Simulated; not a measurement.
An input:

```yaml
crystal:
  lattice:
    - [3.1166666856, 0.0, 0.0]
    - [-1.5583333428, 2.6991125248, 0.0]
    - [0.0, 0.0, 4.9347421878]
  atoms:
    - { symbol: Hf, position: [0.3333333333, 0.6666666667, 0.25] }
    - { symbol: Hf, position: [0.6666666667, 0.3333333333, 0.75] }
hamiltonian:
  xc: pbe
  pseudopotentials:
    kind: paw
    paw:
      Hf: "pseudopotentials/Hf.paw"
basis:
  ecutwfc: 420
  fft_grid_basis: typed
kpoints:
  mp_grid: { grid: [19, 19, 10], shift: [0, 0, 0] }
magnetization:
  spin_polarized: false
scf:
  occupations: { method: fermi_dirac, width: 0.1 }
output:
  stress: true
```

Terminal output

```
Engine: dft, x86_64-unknown-linux-gnu
Pseudopotentials: kind: paw
Pseudopotential: Hf, paw, valence charge 26, recommended cutoff 420 eV (normal) 
Functional definition: PBE
  parameter kappa = 0.804
  parameter beta = 0.06672455060314922
  exchange = pbe_x(kappa = kappa, mu = beta*pi^2/3)
  correlation = pbe_c(beta = beta)
Crystal: 2 atoms, lattice volume = 41.512 Å³
Basis set: ecut = 420 eV, 809 PW (Γ)
Bands: 32, of which v1, the nominal top of the filled ones, is band 26 counted from 1 (25 counted from 0)
Symmetry: 24 space group operations
Space group: P63/mmc (ITA 194), of the structure as read, at distance tolerance 3.5e-5 Å
k-points: 240 of 3610
Non-local potential: Hf, projectors of the file, l = 0: 3, l = 1: 2, l = 2: 2, l = 3: 3
PAW form: soft (Blöchl's): semilocal exchange-correlation on the pseudo side does not see the compensation charge
PAW one-centre angular grid: Hf, 590 points (default); XC on 64 Gauss nodes
Initial density: superposition of atomic densities (neutral atoms: chi_scale 0, normalization atom), corrected by the library's trained network
Initial wavefunctions: pseudopotential atomic-orbital guess
Functional: x = pbe(κ = 0.804, μ = 0.2195149727645171), c = pbe(β = 0.06672455060314922)
SCF iter   1: F=—  HF=-31442.643930 eV  |F-HF|=—  |Δ(HF+E_count)|=         —  Δρ=3.25e-3  dr2=2.11e-3  ethr=1.77e-3  ⟨swp⟩=4.5  Hψ=25376  notcnv=0
SCF iter   2: F=—  HF=-31442.643737 eV  |F-HF|=—  |Δ(HF+E_count)|=   1.93e-4  Δρ=2.02e-3  dr2=8.76e-4  ethr=4.05e-6  ⟨swp⟩=2.0  Hψ=11860  notcnv=0
SCF iter   3: F=—  HF=-31442.643906 eV  |F-HF|=—  |Δ(HF+E_count)|=   1.69e-4  Δρ=4.21e-4  dr2=7.45e-5  ethr=1.69e-6  ⟨swp⟩=2.0  Hψ=12062  notcnv=0
SCF iter   4: F=—  HF=-31442.643833 eV  |F-HF|=—  |Δ(HF+E_count)|=   7.29e-5  Δρ=2.36e-4  dr2=1.29e-5  ethr=1.43e-7  ⟨swp⟩=2.0  Hψ=13944  notcnv=0
SCF iter   5: F=—  HF=-31442.643832 eV  |F-HF|=—  |Δ(HF+E_count)|=   2.35e-7  Δρ=4.42e-5  dr2=3.62e-7  ethr=2.47e-8  ⟨swp⟩=2.8  Hψ=14048  notcnv=0
SCF iter   6: F=-31442.643833 eV  HF=-31442.643833 eV  |F-HF|=1.71e-8  |Δ(HF+E_count)|=   2.83e-7  Δρ=1.29e-5  dr2=4.23e-8  ethr=1.92e-10  ⟨swp⟩=4.9  Hψ=28999  notcnv=0
SCF 1 converged in 6 iterations: F = -31442.643833 eV  dr2 = 4.23e-8
SCF converged after 6 iterations
Free energy (F): -31442.643833 eV
Harris-Foulkes:  -31442.643833 eV  (|F-HF|=1.71e-8)
Internal energy: -31442.591130 eV  (E = F + TS)
E sigma→0 (E₀):  -31442.617481 eV
Entropy (-TS):   -0.052703 eV (-26.351 meV/atom)
Fermi energy:    21.584651 eV
--- Per-component energies (eV) ---
  E_band       = 167.963303
  E_kinetic    = 854.889483
  E_local      = -9738.877071  (includes V_loc(G=0)·N_el)
  E_nonlocal   = -2487.921954
  E_hartree    = 4617.695233
  E_xc         = -602.663775
  E_vxc        = -535.614051  (∫ρ·V_xc dr)
  E_paw        = -13857.253950  (= ΣΔE_a)
  E_vpaw       = 2840.111109  (= ΣTr[D̂ρ^β])
  E_aug_tail   = -0.000002  (compensation charges beyond the density's cutoff)
  E_ewald      = -10228.459093
  E_smearing   = -0.052703  (= −TS)
  E_closure    = -0.000000  (closes the sum)
  Σ components = -31442.643833   (vs F -31442.643833, Δ=0.00e0)
--- Stress (GPa, compression-positive) ---
       10.016362       0.000000      -0.000000
        0.000000      10.016362       0.000000
       -0.000000       0.000000      10.481843
  P = ⅓ Tr σ = 10.1715 GPa (101.715 kbar)
```

Run time: the PBE equation of state behind this (2 atoms in its input) took 22 s (wall time) on one thread (processor not recorded). The program was a development build.
